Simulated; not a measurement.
A relaxation computed with an electronic-structure code, from input to last step.

```yaml
crystal:
  lattice:
    - [3.2024806236, -5.4831203173, 0.0015634012]
    - [2.2447406533, 4.9301688853, 0.0055178905]
    - [0.0113300666, 0.0036530008, 8.7417598321]
  atoms:
    - { symbol: Al, position: [0.3437945455, 0.2099588364, 0.6237527332] }
    - { symbol: Al, position: [0.8814757159, 0.240187876, 0.6257101753] }
    - { symbol: Al, position: [0.3815260433, 0.7381942683, 0.6282709539] }
    - { symbol: Al, position: [0.8450812521, 0.7143145077, 0.6261834608] }
    - { symbol: Ti, position: [0.3782497488, 0.2560937383, 0.1253918743] }
    - { symbol: Ti, position: [0.881901043, 0.2634880568, 0.1253818722] }
    - { symbol: Ti, position: [0.6281373472, 0.2587619532, 0.8691163571] }
    - { symbol: Ti, position: [0.1286126727, 0.7586445049, 0.8787579438] }
    - { symbol: Mo, position: [0.6289182846, 0.2577157664, 0.3833306949] }
    - { symbol: Mo, position: [0.1296671338, 0.2591615917, 0.3789600384] }
    - { symbol: Mo, position: [0.6296928075, 0.7598320197, 0.3708767971] }
    - { symbol: Mo, position: [0.1288779011, 0.757375514, 0.3796750124] }
    - { symbol: Re, position: [0.3803482739, 0.7614045222, 0.1251454545] }
    - { symbol: Re, position: [0.880053881, 0.757769047, 0.1253786129] }
    - { symbol: Re, position: [0.1317737425, 0.2612196224, 0.8724386937] }
    - { symbol: Re, position: [0.6324949696, 0.7630685905, 0.8787004683] }
  symmetry: { detect: false }
basis:
  ecutwfc: 420
kpoints:
  mp_grid: { grid: [4, 5, 3] }
hamiltonian:
  xc: pbe
scf:
  occupations: { method: gaussian, width: 0.1 }
  lower_state_search: "off"
output:
  forces: true
  stress: true
  eigenvalues: true
relax:
  adjacent_minimum: "off"
  f_tol: 0.04
  max_steps: 25
  cell: { stress_tol: 0.3 }
```

```bash
dft run input.yaml --threads 4 --pin off --max-ram 9216MiB --backend cpu --events-out ev --progress --plain --runs-dir out
```

The calculation used DFT PBE, scalar-relativistic, plane waves, PAW.

Of 7 frames 6 are shown, positions in Å and forces in eV/Å; the SCF threshold varies from step to step. Steps run on the plane waves of an earlier cell, with a Pulay correction in the pressure. The basis is chosen afresh for the last frame, the zero of the energies, and at times for earlier ones too; energy and pressure step there, also at an unchanged geometry.

```xyz
16
Lattice="3.2025 -5.4831 0.0016 2.2447 4.9302 0.0055 0.0113 0.0037 8.7418" Properties=species:S:1:pos:R:3:forces:R:3 pbc="T T T" step=1 free_energy_over_end_meV_per_atom=1.49 pressure_GPa=0.24
Al    1.5794   -0.8477    5.4544    0.0129    0.0113   -0.0242
Al    3.3692   -3.6468    5.4725    0.0061   -0.0015   -0.0443
Al    2.8860    1.5498    5.4969   -0.0113    0.0354   -0.0301
Al    4.3169   -1.1097    5.4792    0.0368   -0.0086   -0.0171
Ti    1.7876   -0.8109    1.0981   -0.0464    0.0186    0.0532
Ti    3.4172   -3.5361    1.0989    0.0387   -0.0184    0.0368
Ti    2.6023   -2.1652    7.6000   -0.0154   -0.0029   -0.0972
Ti    2.1248    3.0383    7.6863   -0.0151   -0.0118   -0.1037
Mo    2.5969   -2.1765    3.3534   -0.0176   -0.0083   -0.0425
Mo    1.0013    0.5681    3.3144   -0.0219   -0.0128   -0.0036
Mo    3.7264    0.2948    3.2473    0.0146   -0.0040    0.1298
Mo    2.1171    3.0287    3.3234   -0.0031   -0.0018    0.1018
Re    2.9286    1.6688    1.0988    0.0118   -0.0295   -0.0321
Re    4.5208   -1.0891    1.1016   -0.0090    0.0545   -0.0276
Re    1.0183    0.5685    7.6283    0.0183   -0.0060    0.1159
Re    3.7484    0.2972    7.6866    0.0007   -0.0142   -0.0152
16
Lattice="3.2328 -5.5763 0.0021 2.1850 4.9667 0.0029 0.0076 0.0006 8.7149" Properties=species:S:1:pos:R:3:forces:R:3 pbc="T T T" step=2 free_energy_over_end_meV_per_atom=1.42 pressure_GPa=-0.38
Al    1.5843   -0.8623    5.4338    0.0740    0.0438    0.0254
Al    3.3893   -3.7222    5.4509    0.0164    0.0036    0.0214
Al    2.8594    1.5525    5.4762    0.0266    0.0264    0.0045
Al    4.3083   -1.1645    5.4591    0.0306    0.0016    0.0098
Ti    1.7712   -0.8409    1.1022    0.0342    0.0081   -0.0869
Ti    3.4343   -3.6074    1.1003   -0.0460   -0.0207   -0.0704
Ti    2.5964   -2.2196    7.5598    0.0018   -0.0076    0.0576
Ti    2.0742    3.0492    7.6497    0.0116   -0.0104   -0.0409
Mo    2.5938   -2.2297    3.3402    0.0066   -0.0001    0.0867
Mo    0.9836    0.5610    3.3042   -0.0055    0.0051    0.1162
Mo    3.6970    0.2604    3.2535   -0.0327   -0.0118   -0.0221
Mo    2.0698    3.0405    3.3209   -0.0072   -0.0094    0.0086
Re    2.8974    1.6510    1.0904   -0.0294    0.0443    0.0319
Re    4.4939   -1.1341    1.0944    0.0116   -0.0571    0.0119
Re    1.0046    0.5605    7.6182   -0.0428   -0.0052   -0.1634
Re    3.7179    0.2597    7.6537   -0.0498   -0.0105    0.0096
16
Lattice="3.2131 -5.5300 0.0020 2.2122 4.9489 0.0050 0.0110 0.0029 8.7384" Properties=species:S:1:pos:R:3:forces:R:3 pbc="T T T" step=3 free_energy_over_end_meV_per_atom=0.48 pressure_GPa=-0.15
Al    1.5893   -0.8499    5.4508    0.0405    0.0234    0.0059
Al    3.3796   -3.6817    5.4679    0.0144    0.0052   -0.0056
Al    2.8747    1.5574    5.4934    0.0147    0.0193   -0.0092
Al    4.3151   -1.1349    5.4768    0.0241    0.0035    0.0015
Ti    1.7735   -0.8259    1.1007    0.0090   -0.0083    0.0026
Ti    3.4188   -3.5747    1.1000   -0.0011    0.0104    0.0037
Ti    2.5950   -2.1937    7.5859   -0.0059   -0.0058    0.0068
Ti    2.0962    3.0428    7.6718   -0.0025   -0.0055   -0.0076
Mo    2.5924   -2.2034    3.3524   -0.0145   -0.0044    0.0010
Mo    0.9907    0.5647    3.3173   -0.0183   -0.0122    0.0071
Mo    3.7065    0.2774    3.2600   -0.0180   -0.0126   -0.0098
Mo    2.0915    3.0351    3.3315   -0.0154   -0.0096   -0.0234
Re    2.9068    1.6593    1.0961   -0.0068    0.0127    0.0214
Re    4.4982   -1.1129    1.0987    0.0122   -0.0031    0.0217
Re    1.0086    0.5639    7.6306   -0.0125   -0.0042   -0.0228
Re    3.7257    0.2775    7.6782   -0.0198   -0.0089    0.0066
16
Lattice="3.2120 -5.5330 0.0014 2.2020 4.9462 -0.0029 -0.0035 -0.0047 8.7399" Properties=species:S:1:pos:R:3:forces:R:3 pbc="T T T" step=4 free_energy_over_end_meV_per_atom=0.05 pressure_GPa=0.17
Al    1.6518   -0.8184    5.4536    0.0036    0.0180    0.0265
Al    3.4238   -3.6533    5.4569    0.0076   -0.0076    0.0285
Al    2.9134    1.5909    5.4809    0.0107   -0.0059    0.0073
Al    4.3659   -1.1151    5.4786    0.0011    0.0136    0.0063
Ti    1.7485   -0.8415    1.0988   -0.0027   -0.0042   -0.0100
Ti    3.3908   -3.5910    1.0989   -0.0021    0.0009   -0.0094
Ti    2.5639   -2.2191    7.5846   -0.0013   -0.0019    0.0033
Ti    2.0593    3.0201    7.6674   -0.0024   -0.0042   -0.0113
Mo    2.5679   -2.2179    3.3519   -0.0001    0.0001   -0.0214
Mo    0.9633    0.5492    3.3179    0.0051   -0.0010   -0.0093
Mo    3.6710    0.2565    3.2572   -0.0016   -0.0014    0.0179
Mo    2.0626    3.0214    3.3247   -0.0003   -0.0025    0.0069
Re    2.8745    1.6435    1.0924    0.0025    0.0062    0.0010
Re    4.4671   -1.1306    1.0931   -0.0070   -0.0003    0.0045
Re    0.9620    0.5460    7.6263   -0.0090   -0.0053    0.0061
Re    3.6698    0.2533    7.6726   -0.0042   -0.0044   -0.0471
16
Lattice="3.2147 -5.5351 0.0001 2.2026 4.9472 0.0008 0.0009 -0.0001 8.7426" Properties=species:S:1:pos:R:3:forces:R:3 pbc="T T T" step=5 free_energy_over_end_meV_per_atom=0.02 pressure_GPa=-0.10
Al    1.6730   -0.8024    5.4602   -0.0148   -0.0098   -0.0061
Al    3.4443   -3.6468    5.4613    0.0174    0.0112   -0.0058
Al    2.9359    1.6027    5.4827   -0.0052    0.0243    0.0030
Al    4.3844   -1.1044    5.4815    0.0088   -0.0223    0.0030
Ti    1.7449   -0.8447    1.0988    0.0025    0.0038   -0.0092
Ti    3.3885   -3.5947    1.0987   -0.0040   -0.0044   -0.0088
Ti    2.5667   -2.2194    7.5871   -0.0007   -0.0009   -0.0001
Ti    2.0608    3.0215    7.6715   -0.0005   -0.0001    0.0058
Mo    2.5661   -2.2203    3.3525   -0.0002    0.0004    0.0150
Mo    0.9591    0.5476    3.3188   -0.0011   -0.0010    0.0115
Mo    3.6679    0.2537    3.2601   -0.0005    0.0007   -0.0003
Mo    2.0600    3.0209    3.3282   -0.0002   -0.0011    0.0046
Re    2.8714    1.6420    1.0964    0.0015   -0.0155   -0.0275
Re    4.4645   -1.1343    1.0966   -0.0020    0.0152   -0.0275
Re    0.9607    0.5476    7.6316   -0.0003   -0.0002   -0.0024
Re    3.6696    0.2539    7.6709   -0.0005   -0.0003    0.0447
16
Lattice="3.2147 -5.5347 -0.0001 2.2025 4.9469 0.0005 0.0000 -0.0003 8.7395" Properties=species:S:1:pos:R:3:forces:R:3 pbc="T T T" step=7 free_energy_over_end_meV_per_atom=0.00 pressure_GPa=0.00
Al    1.6750   -0.8005    5.4578    0.0000    0.0021   -0.0008
Al    3.4502   -3.6434    5.4581    0.0009   -0.0015   -0.0010
Al    2.9401    1.6069    5.4812   -0.0025   -0.0025   -0.0026
Al    4.3878   -1.1038    5.4808    0.0032    0.0029   -0.0025
Ti    1.7432   -0.8457    1.0978   -0.0008    0.0031   -0.0005
Ti    3.3866   -3.5953    1.0977    0.0002   -0.0035   -0.0003
Ti    2.5647   -2.2206    7.5838    0.0000   -0.0001    0.0005
Ti    2.0587    3.0202    7.6687   -0.0001    0.0000   -0.0006
Mo    2.5647   -2.2207    3.3513   -0.0001    0.0003    0.0068
Mo    0.9574    0.5467    3.3175    0.0001   -0.0002   -0.0010
Mo    3.6661    0.2529    3.2592   -0.0001   -0.0001   -0.0026
Mo    2.0586    3.0201    3.3268   -0.0002   -0.0001    0.0003
Re    2.8696    1.6405    1.0941    0.0007   -0.0039    0.0014
Re    4.4627   -1.1346    1.0940   -0.0011    0.0037    0.0016
Re    0.9578    0.5466    7.6284    0.0001    0.0000    0.0005
Re    3.6665    0.2528    7.6705   -0.0004   -0.0002    0.0007
```

The run took 3.2 min on 4 threads of Arm Neoverse V2, with other jobs on the host, peak memory 1.3 GiB.

The k mesh is coarse. Spin–orbit coupling is left out, which can shift energies with elements as heavy as these.